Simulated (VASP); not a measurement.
# MoSe2 (P-3m1) in VASP: single point with PBE+U

Aim: the single point of MoSe2 with PBE+U.

Program: VASP 6.6.1. These are calculated values, not measurements. Logs are shortened: lines on timing, memory, paths and dates and some standing lists are left out, and cuts for length are marked.

### Step 1. The structure

The structure is trigonal, space group P-3m1 (No. 164). The conventional cell has a = 3.749 Å, b = 3.749 Å, c = 6.048 Å, α = 90.00°, β = 90.00°, γ = 120.00°. Mo (site symmetry -3m) is surrounded by 6 Se at 2.65 Å. Around Se (site symmetry 3m) lie 3 Mo at 2.65 Å.

Measurements of this composition are mostly on another form, of space group No. 194.

### Step 2. Single point, PBE+U

INCAR

```
SYSTEM = MoSe2
PREC = Accurate ; ENCUT = 520
EDIFF = 1E-7 ; ISMEAR = 0
SIGMA = 0.05 ; LREAL = .False.
LASPH = .True. ; NELM = 100
ALGO = Fast ; ISIF = 2
LWAVE = .False. ; LCHARG = .False.
LMAXMIX = 4 ; LDAU = .True.
LDAUTYPE = 2 ; LDAUL = 2 -1
LDAUU = 3 0 ; LDAUJ = 0 0
LDAUPRINT = 1 ; GGA = PE
```

KPOINTS

```
regular mesh
0
Gamma
  6 6 3
  0 0 0
```

POSCAR

```
MoSe2
1.0
    3.7492719900      0.0000000000      0.0000000000
   -1.8746360000      3.2469647900      0.0000000000
    0.0000000000      0.0000000000      6.0483538800
Mo Se
1 2
Direct
    0.0000000000      0.0000000000      0.0000000000
    0.3333333333      0.6666666667      0.2520000000
    0.6666666667      0.3333333333      0.7480000000
```

Potentials or basis: VASP PAW PBE potentials, release 64 (Mo_sv, Se).

Launch:

```sh
$ cat potpaw_PBE.64/Mo_sv/POTCAR potpaw_PBE.64/Se/POTCAR > POTCAR
$ mpirun -np 1 vasp_std > vasp.out
```

OUTCAR:

```text
SYSTEM = MoSe2
   PREC = Accurate
   ENCUT = 520
   EDIFF = 1E-7
   ISMEAR = 0
   LREAL = .False.
   LASPH = .True.
   NELM = 100
   ISIF = 2
   GGA = PE

 ion  position               nearest neighbor table
   1  0.000  0.000  0.000-   3 2.65   2 2.65   3 2.65   2 2.65   2 2.65   3 2.65
   2  0.333  0.667  0.252-   1 2.65   1 2.65   1 2.65
   3  0.667  0.333  0.748-   1 2.65   1 2.65   1 2.65

  LATTYP: Found a hexagonal cell.
 ALAT       =     3.7492719900
 C/A-ratio  =     1.6132075497

  Lattice vectors:

 A1 = (   3.7492719900,   0.0000000000,   0.0000000000)
 A2 = (  -1.8746360000,   3.2469647900,   0.0000000000)
 A3 = (   0.0000000000,   0.0000000000,   6.0483538800)

Analysis of symmetry for initial positions (statically):
=====================================================================
 Subroutine PRICEL returns:
 Original cell was already a primitive cell.

 Routine SETGRP: Setting up the symmetry group for a
 hexagonal supercell.

 Subroutine GETGRP returns: Found 12 space group operations
 (whereof 12 operations were pure point group operations)
 out of a pool of 24 trial point group operations.

The static configuration has the point symmetry D_3d.

Analysis of symmetry for dynamics (positions and initial velocities):
=====================================================================
 Subroutine PRICEL returns:
 Original cell was already a primitive cell.

 Routine SETGRP: Setting up the symmetry group for a
 hexagonal supercell.

 Subroutine GETGRP returns: Found 12 space group operations
 (whereof 12 operations were pure point group operations)
 out of a pool of 24 trial point group operations.

The dynamic configuration has the point symmetry D_3d.

 Subroutine INISYM returns: Found 12 space group operations
 (whereof 12 operations are pure point group operations),
 and found     1 'primitive' translations

----------------------------------------------------------------------------------------

                                     Primitive cell

  volume of cell :      73.6312

  direct lattice vectors                    reciprocal lattice vectors
     3.749271990  0.000000000  0.000000000     0.266718446  0.153989967  0.000000000
    -1.874636000  3.246964790  0.000000000     0.000000000  0.307979933  0.000000000
     0.000000000  0.000000000  6.048353880     0.000000000  0.000000000  0.165334241

  length of vectors
     3.749271990  3.749271993  6.048353880     0.307979934  0.307979933  0.165334241

  position of ions in fractional coordinates (direct lattice)
     0.000000000  0.000000000  0.000000000
     0.333333333  0.666666667  0.252000000
     0.666666667  0.333333333  0.748000000

  ion indices of the primitive-cell ions
   primitive index   ion index
                 1           1
                 2           2
                 3           3

----------------------------------------------------------------------------------------

 KPOINTS: regular mesh

Automatic generation of k-mesh.
 Grid dimensions read from file:
 generate k-points for:    6    6    3

 Generating k-lattice:

  Cartesian coordinates                     Fractional coordinates (reciprocal lattice)
     0.044453074  0.025664995  0.000000000     0.166666667  0.000000000  0.000000000
     0.000000000  0.051329989  0.000000000     0.000000000  0.166666667  0.000000000
     0.000000000  0.000000000  0.055111414     0.000000000  0.000000000  0.333333333

  Length of vectors
     0.051329989  0.051329989  0.055111414

  Shift w.r.t. Gamma in fractional coordinates (k-lattice)
     0.000000000  0.000000000  0.000000000

 Subroutine IBZKPT returns following result:
 ===========================================

 Found     17 irreducible k-points:

 Following reciprocal coordinates:
            Coordinates               Weight
  0.000000  0.000000  0.000000      1.000000
  0.166667  0.000000  0.000000      6.000000
  0.333333  0.000000  0.000000      6.000000
  0.500000  0.000000  0.000000      3.000000
  0.166667  0.166667  0.000000      6.000000
  0.333333  0.166667  0.000000     12.000000
[... 9 lines left out ...]
 -0.166667  0.500000  0.333333     12.000000
  0.333333  0.333333  0.333333      4.000000
   k-points           NKPTS =     17   k-points in BZ     NKDIM =     17   number of bands    NBANDS=     17
   number of dos      NEDOS =    301   number of ions     NIONS =      3
   total plane-waves  NPLWV =  37632
   dimension x,y,z NGX =    28 NGY =   28 NGZ =   48
   dimension x,y,z NGXF=    56 NGYF=   56 NGZF=   96
   ions per type =               1   2
   NGX,Y,Z   is equivalent  to a cutoff of  12.42, 12.42, 13.19 a.u.
   NGXF,Y,Z  is equivalent  to a cutoff of  24.83, 24.83, 26.39 a.u.
 SYSTEM =  MoSe2
   PREC   = accura    normal or accurate (medium, high low for compatibility)
   ISTART =      0    job   : 0-new  1-cont  2-samecut
   ICHARG =      2    charge: 1-file 2-atom 10-const
   ISPIN  =      1    spin polarized calculation?
   LNONCOLLINEAR =      F non collinear calculations
   LSORBIT =      F    spin-orbit coupling
   LASPH  =      T    aspherical Exc in radial PAW
   ENCUT  =  520.0 eV  38.22 Ry    6.18 a.u.   6.97  6.97 11.25*2*pi/ulx,y,z
   NELM   =    100;   NELMIN=  2; NELMDL= -5     # of ELM steps
   EDIFF  = 0.1E-06   stopping-criterion for ELM
   LREAL  =      F    real-space projection
   EDIFFG = 0.1E-05   stopping-criterion for IOM
   NSW    =      0    number of steps for IOM
   IBRION =     -1    ionic relax: 0-MD 1-quasi-New 2-CG
   NFREE  =      0    steps in history (QN), initial steepest desc. (CG)
   ISIF   =      2    stress and relaxation
   ISYM   =      2    0-nonsym 1-usesym 2-fastsym
   POTIM  = 0.5000    time-step for ionic-motion
   TEBEG  =    0.0;   TEEND  =   0.0 temperature during run
   PSTRESS=    0.0 pullay stress
   NELECT =      26.0000    total number of electrons
   NUPDOWN=      -1.0000    fix difference up-down
   EMIN   =  10.00;   EMAX   =-10.00  energy-range for DOS
   EFERMI =   0.00;   METHOD = LEGACY
   ISMEAR =     0;   SIGMA  =   0.05  broadening in eV -4-tet -1-fermi 0-gaus
   EFERMI_NEDOS =   21; number of points for ismear=-14 and -15
   IALGO  =     68    algorithm
   IMIX   =      4    mixing-type and parameters
     AMIX     =   0.40;   BMIX     =  1.00
     AMIX_MAG =   1.60;   BMIX_MAG =  1.00
  volume/ion in A,a.u.               =      24.54       165.63
  Fermi-wavevector in a.u.,A,eV,Ry     =   1.157121  2.186641 18.217229  1.338929
  Thomas-Fermi vector in A             =   2.293735
   LORBIT       =      0    0 simple, 1 ext, 2 COOP (PROOUT), +10 PAW based schemes
 LDA+U is selected, type is set to LDAUTYPE =  2
   angular momentum for each species LDAUL =     2   -1
   U (eV)           for each species LDAUU =   3.0  0.0
   J (eV)           for each species LDAUJ =   0.0  0.0
   GGA     = PE    functional components
   LHFCALC =     F    Hartree Fock is set to
   AEXX    =    0.0000 exact exchange contribution
   IVDW    =     0    specifies the selected vdW correction
   LEPSILON=     F    determine dielectric tensor
   LRPA    =     F    only Hartree local field effects (RPA)
 non-spin polarized calculation
 RMM-DIIS sequential band-by-band and
 Gauss-broadening in eV      SIGMA  =   0.05
  energy-cutoff  :      520.00
  volume of cell :       73.63
 maximum number of plane-waves:      1990
   NGX = 13   NGY = 13   NGZ = 23

atom =   1  type =  1  l = 2

 onsite density matrix

spin component  1

  0.3104  0.0000  0.0000  0.0177  0.0000
  0.0000  0.4224  0.0000 -0.0000  0.0177
  0.0000  0.0000  0.3652  0.0000  0.0000
  0.0177 -0.0000  0.0000  0.4224 -0.0000
  0.0000  0.0177  0.0000 -0.0000  0.3104

spin component  2

  0.3104  0.0000  0.0000  0.0177  0.0000
  0.0000  0.4224  0.0000 -0.0000  0.0177
  0.0000  0.0000  0.3652  0.0000  0.0000
  0.0177 -0.0000  0.0000  0.4224 -0.0000
  0.0000  0.0177  0.0000 -0.0000  0.3104

 occupancies and eigenvectors

  o =  0.3076  v =  0.7621 -0.0970 -0.0000 -0.1174  0.6293  0.0000  0.0000  0.0000  0.0000  0.0000      0.0000  0.0000  0.0000  0.0000  0.0000  0.0000  0.0000  0.0000  0.0000  0.0000
  o =  0.3076  v =  0.0000  0.0000  0.0000  0.0000  0.0000  0.7621 -0.0970 -0.0000 -0.1174  0.6293      0.0000  0.0000  0.0000  0.0000  0.0000  0.0000  0.0000  0.0000  0.0000  0.0000
  o =  0.3076  v =  0.6293  0.1174 -0.0000 -0.0970 -0.7621  0.0000  0.0000  0.0000  0.0000  0.0000      0.0000  0.0000  0.0000  0.0000  0.0000  0.0000  0.0000  0.0000  0.0000  0.0000
  o =  0.3076  v =  0.0000  0.0000  0.0000  0.0000  0.0000  0.6293  0.1174 -0.0000 -0.0970 -0.7621      0.0000  0.0000  0.0000  0.0000  0.0000  0.0000  0.0000  0.0000  0.0000  0.0000
  o =  0.3652  v =  0.0000 -0.0000  1.0000 -0.0000  0.0000  0.0000  0.0000  0.0000  0.0000  0.0000      0.0000  0.0000  0.0000  0.0000  0.0000  0.0000  0.0000  0.0000  0.0000  0.0000
  o =  0.3652  v =  0.0000  0.0000  0.0000  0.0000  0.0000  0.0000 -0.0000  1.0000 -0.0000  0.0000      0.0000  0.0000  0.0000  0.0000  0.0000  0.0000  0.0000  0.0000  0.0000  0.0000
  o =  0.4251  v =  0.0000  0.0000  0.0000  0.0000  0.0000 -0.1174 -0.6293 -0.0000 -0.7621 -0.0970      0.0000  0.0000  0.0000  0.0000  0.0000  0.0000  0.0000  0.0000  0.0000  0.0000
  o =  0.4251  v = -0.1174 -0.6293 -0.0000 -0.7621 -0.0970  0.0000  0.0000  0.0000  0.0000  0.0000      0.0000  0.0000  0.0000  0.0000  0.0000  0.0000  0.0000  0.0000  0.0000  0.0000
  o =  0.4251  v =  0.0000  0.0000  0.0000  0.0000  0.0000  0.0970 -0.7621  0.0000  0.6293 -0.1174      0.0000  0.0000  0.0000  0.0000  0.0000  0.0000  0.0000  0.0000  0.0000  0.0000
  o =  0.4251  v =  0.0970 -0.7621  0.0000  0.6293 -0.1174  0.0000  0.0000  0.0000  0.0000  0.0000      0.0000  0.0000  0.0000  0.0000  0.0000  0.0000  0.0000  0.0000  0.0000  0.0000

 number of electron      25.9999999 magnetization

 Free energy of the ion-electron system (eV)
  ---------------------------------------------------
  ext. energy  EPLUGINS =         0.00000000
  ---------------------------------------------------
  free energy    TOTEN  =       -15.10828504 eV

  energy without entropy =      -15.10632609  energy(sigma->0) =      -15.10730557

 E-fermi :   4.5129     XC(G=0):  -9.7537

 val. band max:        4.4999209921   @ k =   0.3333   0.3333   0.0000
 cond. band min:       4.5173887099   @ k =   0.3333   0.3333   0.3333
 fundamental gap:      0.0174677178
 Fermi energy:         4.5128710606

 k-point     1 :       0.0000    0.0000    0.0000
  band No.  band energies     occupation
      1     -57.5000      2.00000
      2     -31.6122      2.00000
      3     -31.6122      2.00000
      4     -31.3079      2.00000
      5      -9.3247      2.00000
      6      -8.0024      2.00000
[... 9 lines left out ...]
     16       7.4033      0.00000
     17       7.4146      0.00000

 k-point     2 :       0.1667    0.0000    0.0000
  band No.  band energies     occupation
      1     -57.4990      2.00000
      2     -31.6279      2.00000
      3     -31.6159      2.00000
      4     -31.3048      2.00000
      5      -9.0886      2.00000
      6      -7.9937      2.00000
[... 9 lines left out ...]
     16       7.0230      0.00000
     17       7.3319      0.00000

 k-point     3 :       0.3333    0.0000    0.0000
  band No.  band energies     occupation
      1     -57.4972      2.00000
      2     -31.6590      2.00000
      3     -31.6232      2.00000
      4     -31.2987      2.00000
      5      -8.5368      2.00000
      6      -7.9918      2.00000
[... 9 lines left out ...]
     16       7.3679      0.00000
     17       7.5866      0.00000

 k-point     4 :       0.5000    0.0000    0.0000
  band No.  band energies     occupation
      1     -57.4963      2.00000
      2     -31.6744      2.00000
      3     -31.6269      2.00000
      4     -31.2956      2.00000
      5      -8.1409      2.00000
      6      -8.0645      2.00000
[... 9 lines left out ...]
     16       7.4134      0.00000
     17       7.7997      0.00000
[... 203 lines left out ...]
      1     -57.4963      2.00000
      2     -31.6664      2.00000
      3     -31.6350      2.00000
      4     -31.2957      2.00000
      5      -8.1242      2.00000
      6      -8.0808      2.00000
[... 9 lines left out ...]
     16       6.9288      0.00000
     17       7.8951      0.00000

 k-point    16 :      -0.1667    0.5000    0.3333
  band No.  band energies     occupation
      1     -57.4963      2.00000
      2     -31.6664      2.00000
      3     -31.6350      2.00000
      4     -31.2957      2.00000
      5      -8.2200      2.00000
      6      -7.9773      2.00000
[... 9 lines left out ...]
     16       6.8439      0.00000
     17       7.5848      0.00000

 k-point    17 :       0.3333    0.3333    0.3333
  band No.  band energies     occupation
      1     -57.4958      2.00000
      2     -31.6555      2.00000
      3     -31.6555      2.00000
      4     -31.2941      2.00000
      5      -8.0144      2.00000
      6      -8.0144      2.00000
[... 9 lines left out ...]
     16       7.3212      0.00000
     17       7.3212      0.00000

------------------------ aborting loop because EDIFF is reached ----------------------------------------

  FORCE on cell =-STRESS in cart. coord.  units (eV):
  Direction    XX          YY          ZZ          XY          YZ          ZX
  --------------------------------------------------------------------------------------
  -------------------------------------------------------------------------------------
  Total       -5.3020546     -5.3020546     -0.5777073      0.0000000      0.0000000     -0.0000000
  in kB     -115.3700440   -115.3700441    -12.5706213      0.0000002      0.0000000     -0.0000000
  external PRESSURE =     -81.1035698 kB  Pullay stress =       0.0000000 kB

 VOLUME and BASIS-vectors are now :
 -----------------------------------------------------------------------------
  energy-cutoff  :      520.00
  volume of cell :       73.63
      direct lattice vectors                 reciprocal lattice vectors
     3.749271990  0.000000000  0.000000000     0.266718446  0.153989967  0.000000000
    -1.874636000  3.246964790  0.000000000     0.000000000  0.307979933  0.000000000
     0.000000000  0.000000000  6.048353880     0.000000000  0.000000000  0.165334241

 POSITION                                       TOTAL-FORCE (eV/Angst)
 -----------------------------------------------------------------------------------
      0.00000      0.00000      0.00000        -0.000000      0.000000      0.000000
     -0.00000      2.16464      1.52419         0.000000     -0.000000     -0.289514
      1.87464      1.08232      4.52417         0.000000      0.000000      0.289514
 -----------------------------------------------------------------------------------
    total drift:                                0.000000     -0.000000      0.000000

  FREE ENERGIE OF THE ION-ELECTRON SYSTEM (eV)
  ---------------------------------------------------
  free  energy   TOTEN  =       -15.1082850445 eV

  energy  without entropy=      -15.1063260864  energy(sigma->0) =      -15.10730557
```

Run time: 17 s. Hardware: 1 thread of Intel Xeon 6975P-C (Granite Rapids), shared host; peak memory 0.19 GiB.

What came out:

```yaml
Free_energy: -15.1083 eV
Pressure: -8.1 GPa
Largest_force: 0.290 eV/Å
Band_gap_on_the_k_mesh: none (metal or under the smearing width)
```

Forces on the atoms (eV/Å):
```
Mo   0.000  0.000  0.000
Se   0.000  0.000 -0.290
Se   0.000  0.000  0.290
```

Stress tensor (GPa, compression positive):
```
-11.54   0.00   0.00
  0.00 -11.54   0.00
  0.00   0.00  -1.26
```

Levels at points of the mesh, in eV from the Fermi level:
```tsv
k point	band 11	band 12	band 13	band 14	band 15	band 16
(0.00, 0.00, 0.00)	-0.76	-0.34	-0.34	-0.20	0.05	2.89
(0.50, 0.00, 0.00)	-2.73	-1.88	-0.74	0.26	0.70	2.90
```

Eigenvalues of the final occupation matrices:
| site | spin | trace | eigenvalues |
| --- | --- | --- | --- |
| site 1 d | 1 | 1.83 | 0.31 0.31 0.37 0.43 0.43 |
| site 1 d | 2 | 1.83 | 0.31 0.31 0.37 0.43 0.43 |

Caveat: this functional lacks dispersion, which binds the layers, so the pressure and a relaxed spacing across them are unreliable; U without spin polarisation on a metal has little footing.
